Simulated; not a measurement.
Method: DFT PBE, scalar-relativistic, plane waves, PAW. All cells share a 420 eV cutoff and Γ-centred k meshes spaced about 0.3 Å⁻¹ or finer (0.25 for metals, 2π included). No spin polarisation.

Structures of GeAs₄, relaxed with PBE:

A.

```cif
data_structure
_symmetry_space_group_name_H-M 'P-3m1'
_symmetry_Int_Tables_number 164
_cell_length_a 3.8323
_cell_length_b 3.8323
_cell_length_c 18.3156
_cell_angle_alpha 90.000
_cell_angle_beta 90.000
_cell_angle_gamma 120.000
_cell_volume 232.95
loop_
_atom_site_label
_atom_site_type_symbol
_atom_site_symmetry_multiplicity
_atom_site_Wyckoff_symbol
_atom_site_fract_x
_atom_site_fract_y
_atom_site_fract_z
_atom_site_occupancy
Ge1 Ge 2 c 0.00000 0.00000 0.06807 1
As1 As 2 d 0.66667 0.33333 0.87037 1
As2 As 2 d 0.66667 0.33333 0.27021 1
As3 As 2 c 0.00000 0.00000 0.34052 1
As4 As 2 d 0.33333 0.66667 0.46505 1
```

B.

```cif
data_structure
_symmetry_space_group_name_H-M 'I4/m'
_symmetry_Int_Tables_number 87
_cell_length_a 8.2543
_cell_length_b 8.2543
_cell_length_c 3.4975
_cell_angle_alpha 90.000
_cell_angle_beta 90.000
_cell_angle_gamma 90.000
_cell_volume 238.30
loop_
_atom_site_label
_atom_site_type_symbol
_atom_site_symmetry_multiplicity
_atom_site_Wyckoff_symbol
_atom_site_fract_x
_atom_site_fract_y
_atom_site_fract_z
_atom_site_occupancy
Ge1 Ge 2 a 0.00000 0.00000 0.00000 1
As1 As 8 h 0.21618 0.65143 0.50000 1
```

C.

```cif
data_structure
_symmetry_space_group_name_H-M 'R-3m:H'
_symmetry_Int_Tables_number 166
_cell_length_a 3.8422
_cell_length_b 3.8422
_cell_length_c 23.6944
_cell_angle_alpha 90.000
_cell_angle_beta 90.000
_cell_angle_gamma 120.000
_cell_volume 302.93
loop_
_atom_site_label
_atom_site_type_symbol
_atom_site_symmetry_multiplicity
_atom_site_Wyckoff_symbol
_atom_site_fract_x
_atom_site_fract_y
_atom_site_fract_z
_atom_site_occupancy
Ge1 Ge 3 a 0.00000 0.00000 0.00000 1
As1 As 6 c 0.66667 0.33333 0.93481 1
As2 As 6 c 0.33333 0.66667 0.86602 1
```

With PBE the energies per atom relative to A are: B +211 meV, C +120 meV.

Question: Does r2SCAN, as single points on these cells at 500 eV, keep the order?

Answer: The order stays A < C < B.

```csv
cell,group,"coarse PBE screen (meV/atom, to 10)","PBE, fine mesh (meV/atom)",r2SCAN at the PBE cell (meV/atom),r2SCAN pressure (GPa),gap PBE (eV),gap r2SCAN (eV)
A,P-3m1,0,0,0,-2.0,0.00,0.00
B,I4/m,240,211,242,-1.7,0.00,0.00
C,R-3m,130,120,165,-2.3,0.00,0.00
```

Energies count from A, gaps are read on the mesh, and pressure is positive in compression.

Weakly bound directions are ill-defined at this level, which has no dispersion term (P-3m1), and this can change margins and order among such cells. With atoms moved at random, A came back. B and C had no clear such test and can be saddle points.

Wall times, where recorded: r2SCAN single point (3 runs, 5 to 10 atoms), 56 to 71 s each on one thread; PBE cell relaxation (3 runs, 5 to 10 atoms), 2.5 to 4.4 min each on one thread; PBE phonon run, 26 min on 3 threads. They ran on Intel Xeon Platinum 8488C (Sapphire Rapids). Launch command of the longest: `dft run input.yaml --threads 3 --pin off --max-ram 7680MiB --backend cpu --events-out ev --progress --plain --runs-dir out`. This isn't a like-for-like benchmark. The hosts were shared, and the program was a development build.
